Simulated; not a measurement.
The calculation used DFT PBE, scalar-relativistic, plane waves, PAW. Several structures of ZnCu2Br3 from a search were relaxed, and the powder pattern of one of them was computed from 10° to 70° in 2θ (λ = 1.5406 Å).

Cu Kα1 powder pattern (kinematic, no thermal factors).
```tsv
2θ (°)	relative intensity
13.63	36
19.32	18
25.64	20
27.46	26
27.47	59
29.15	81
36.58	100
39.21	10
39.23	17
41.70	5
46.34	12
46.35	54
49.62	61
52.70	34
52.74	2
54.70	4
54.72	12
56.68	1
56.70	2
59.51	3
60.44	2
60.45	24
61.36	19
63.22	4
65.89	1
67.63	3
69.39	5
```

Problem. Which structure gives it?
A.

```
Zn Cu Br
1.0
     6.99017    0.00000    0.00000
    -3.49508    6.05366    0.00000
     0.00000    0.00000    4.05795
Zn Cu Br
1 2 3
Cartesian
  0.0000 0.0000 2.0290
  0.0000 4.0358 0.0000
  3.4951 2.0179 0.0000
  4.7494 0.0000 0.0000
  -2.3747 4.1131 0.0000
  1.1204 1.9405 0.0000
```

B.

```
Zn Cu Br
1.0
     3.88498    0.00000    0.00000
    -1.94249    3.36449    0.00000
     0.00000    0.00000    9.76523
Zn Cu Br
1 2 3
Direct
  0.00000 0.00000 0.00000
  0.33333 0.66667 0.66208
  0.66667 0.33333 0.33792
  0.00000 0.00000 0.50000
  0.33333 0.66667 0.19133
  0.66667 0.33333 0.80867
```

C.

```
Zn Cu Br
1.0
    -2.45429    2.45429    6.48890
     2.45429   -2.45429    6.48890
     2.45429    2.45429   -6.48890
Zn Cu Br
1 2 3
Direct
  0.00000 0.00000 0.00000
  0.69271 0.69271 0.00000
  0.30729 0.30729 0.00000
  0.75000 0.25000 0.50000
  0.50000 0.50000 0.00000
  0.25000 0.75000 0.50000
```

D.

```
Zn Cu Br
1.0
     3.73583    0.00000    0.00000
     0.00000    3.73583    0.00000
     0.00000    0.00000   11.63696
Zn Cu Br
1 2 3
Direct
  0.00000 0.00000 0.00000
  0.00000 0.50000 0.55359
  0.50000 0.00000 0.44641
  0.50000 0.50000 0.00000
  0.00000 0.50000 0.34998
  0.50000 0.00000 0.65002
```

Solution. C. Its strongest line, at 2θ = 36.58°, has d = λ/(2 sin θ) = 2.454 Å and is the (2 0 0) reflection of the conventional I4/mmm cell with a = 4.909 Å, c = 12.978 Å. The others have their strongest lines at 25.5° (P-62m); 32.3° (P-3m1); 34.8° (P-4m2). In energy it lies 94 meV/atom above the lowest of those shown.

These are computed cells and needn't be stable.

Time and hardware: 4 of the runs behind this (PBE cell relaxation; inputs of 6 atoms) took 67 s to 9.5 min of wall time each, on one thread of Arm Neoverse V2. Launch command: `dft run input.yaml --threads 1 --pin off --max-ram 2560MiB --backend cpu --events-out ev --progress --plain --runs-dir out`. The hosts were shared, so the times are rough. The program was a development build.
